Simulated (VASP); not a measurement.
# AgI: convergence, relaxation of the cell

AgI, P6_3mc (no. 186), 4 atoms in the cell. TPSS; PAW potentials I, Ag (PBE set). VASP 6.6.1.

Wanted: cell volume within 0.2 %; lattice lengths within 0.1 %; shortest distances from each atom, periodic images included within 0.005 Å.

What the run is for: cell; Accuracy asked: standard.

The series start from Plane-wave cutoff (eV): 380; k-point mesh: 5 × 5 × 3; Relaxation passes: 2; Ionic threshold (EDIFFG): -0.005; Electronic threshold (eV): 1e-6; Precision mode (PREC): Accurate; Relaxation algorithm: IBRION=2 POTIM=0.5. Each series keeps the choices made before it, and each single choice may use up half of a tolerance. Times cover all steps of a run.

## Plane-wave cutoff (eV)

| Plane-wave cutoff (eV) | Cell volume (Å³) | Lattice lengths, largest deviation against the largest value | Shortest distances from each atom, periodic images included, largest deviation (Å) | Time (s) |
|---|---|---|---|---|
| 250 | 140.8 | 1.1 % | 0.0366 | 167 |
| 290 | 145.9 | 0.022 % | 0.0003 | 270 |
| 320 | 145.2 | 0.26 % | 0.0047 | 340 |
| 380 | 145.3 | 0.2 % | 0.0043 | 401 |
| 440 | 145.7 | 0.099 % | 0.0022 | 382 |
| 520 | 145.7 | 0.16 % | 0.0017 | 374 |
| 650 (reference) | 145.9 | 0 % | 0.0000 | 508 |

Chosen: 650; the next looser run is off by more than half of the tolerance, so convergence isn't shown beyond this value.

## k-point mesh

| k-point mesh | Cell volume (Å³) | Lattice lengths, largest deviation against the largest value | Shortest distances from each atom, periodic images included, largest deviation (Å) | Time (s) |
|---|---|---|---|---|
| 3 × 3 × 2 | 147.2 | 0.4 % | 0.0154 | 215 |
| 4 × 4 × 2 | 146.1 | 0.18 % | 0.0036 | 338 |
| 5 × 5 × 3 | 145.9 | 0.024 % | 0.0010 | 508 |
| 6 × 6 × 3 | 145.8 | 0.021 % | 0.0005 | 584 |
| 7 × 7 × 4 (reference) | 145.8 | 0 % | 0.0000 | 689 |

Chosen: 5 × 5 × 3, the loosest value from which every tighter one stays within half of the tolerance.

## Relaxation passes

| Relaxation passes | Cell volume (Å³) | Lattice lengths, largest deviation against the largest value | Shortest distances from each atom, periodic images included, largest deviation (Å) | Time (s) |
|---|---|---|---|---|
| 1 | 145.9 | 0 % | 0.0000 | 370 |
| 2 | 145.9 | 0 % | 0.0000 | 508 |
| 3 (reference) | 145.9 | 0 % | 0.0000 | 512 |

Chosen: 1.

## Ionic threshold (EDIFFG)

| Ionic threshold (EDIFFG) | Cell volume (Å³) | Lattice lengths, largest deviation against the largest value | Shortest distances from each atom, periodic images included, largest deviation (Å) | Time (s) |
|---|---|---|---|---|
| -0.05 | 145 | 0.64 % | 0.0180 | 146 |
| -0.02 | 145.7 | 0.64 % | 0.0078 | 340 |
| -0.01 | 145.9 | 0.038 % | 0.0011 | 402 |
| -0.005 | 145.9 | 0.038 % | 0.0011 | 370 |
| -0.002 (reference) | 145.9 | 0 % | 0.0000 | 479 |

Chosen: -0.01.

## Electronic threshold (eV)

| Electronic threshold (eV) | Cell volume (Å³) | Lattice lengths, largest deviation against the largest value | Shortest distances from each atom, periodic images included, largest deviation (Å) | Time (s) |
|---|---|---|---|---|
| 0.0001 | 145.8 | 0.39 % | 0.0055 | 236 |
| 1e-5 | 145.8 | 0.26 % | 0.0033 | 342 |
| 1e-6 | 145.9 | 0.042 % | 0.0011 | 402 |
| 1e-7 (reference) | 145.9 | 0 % | 0.0000 | 395 |

Chosen: 1e-6.

## Precision mode (PREC)

| Precision mode (PREC) | Cell volume (Å³) | Lattice lengths, largest deviation against the largest value | Shortest distances from each atom, periodic images included, largest deviation (Å) | Time (s) |
|---|---|---|---|---|
| Normal | 145.9 | 0.013 % | 0.0001 | 202 |
| Accurate (reference) | 145.9 | 0 % | 0.0000 | 402 |

Chosen: Normal.

## Relaxation algorithm

| Relaxation algorithm | Cell volume (Å³) | Lattice lengths, largest deviation against the largest value | Shortest distances from each atom, periodic images included, largest deviation (Å) | Time (s) |
|---|---|---|---|---|
| IBRION=2 POTIM=0.5 | 145.9 | 0 % | 0.0000 | 202 |
| IBRION=2 POTIM=0.2 | 145.9 | 0.017 % | 0.0002 | 263 |
| IBRION=1 POTIM=0.5 | 146 | 0.11 % | 0.0013 | 234 |
| IBRION=1 POTIM=0.2 | 145.9 | 0.15 % | 0.0045 | 284 |

Chosen: IBRION=2 POTIM=0.5; no other choice that stays within half of the tolerance saves 30 % of the time.

## All choices together

| Input | Cell volume (Å³) | Lattice lengths, largest deviation against the largest value | Shortest distances from each atom, periodic images included, largest deviation (Å) | Time (s) |
|---|---|---|---|---|
| the program's defaults (naive) | 141.4 | 0.85 % | 0.0410 | 16 |
| chosen settings | 145.9 | 0.058 % | 0.0010 | 202 |
| reference settings throughout | 145.8 | 0 % | 0.0000 | 667 |

The chosen settings stay within the tolerance of the reference run, but the reference itself isn't shown to be converged in: Plane-wave cutoff (eV).

Values of the reference run: Lattice lengths: 4.695, 4.695, 7.636 Å.

## The input

INCAR.step1:
```
METAGGA = TPSS
ISMEAR = 0
SIGMA = 0.03
LWAVE = F
LCHARG = F
NSW = 80
PREC = Normal
LASPH = T
LREAL = F
ALGO = Normal
EDIFF = 1E-6
NELM = 120
GGA_COMPAT = F
IBRION = 2
ISIF = 3
EDIFFG = -0.01
NELMIN = 4
ENCUT = 650
EFERMI = MIDGAP
LMIXTAU = T
KPAR = 8
POTIM = 0.5
```

INCAR.step2, as INCAR.step1 but for:
```
- NSW = 80
- IBRION = 2
- ISIF = 3
- EDIFFG = -0.01
- NELMIN = 4
- POTIM = 0.5
+ ISIF = 2
```

KPOINTS:
```
Automatic mesh
0
Gamma
  5 5 3
  0 0 0
```

POSCAR.step1:
```
AgI
1.0
    4.5900000000      0.0000000000      0.0000000000
   -2.2950000000      3.9750566034      0.0000000000
    0.0000000000      0.0000000000      7.5200000000
I Ag
2 2
Direct
    0.3333333333      0.6666666667      0.5000000000
    0.6666666667      0.3333333333      0.0000000000
    0.3333333333      0.6666666667      0.1300000000
    0.6666666667      0.3333333333      0.6300000000
```

Commands (each step's output is kept before the next begins):
```
cat potpaw_PBE.64/I/POTCAR potpaw_PBE.64/Ag/POTCAR > POTCAR
cp INCAR.step1 INCAR
cp POSCAR.step1 POSCAR
mpirun -np 8 vasp_std > vasp.out
cp CONTCAR POSCAR
cp INCAR.step2 INCAR
mpirun -np 8 vasp_std > vasp.out
```

The chosen input took VASP 6.6.1 202 s on 8 cores (Intel Xeon 6975P-C (Granite Rapids)), a shared host.
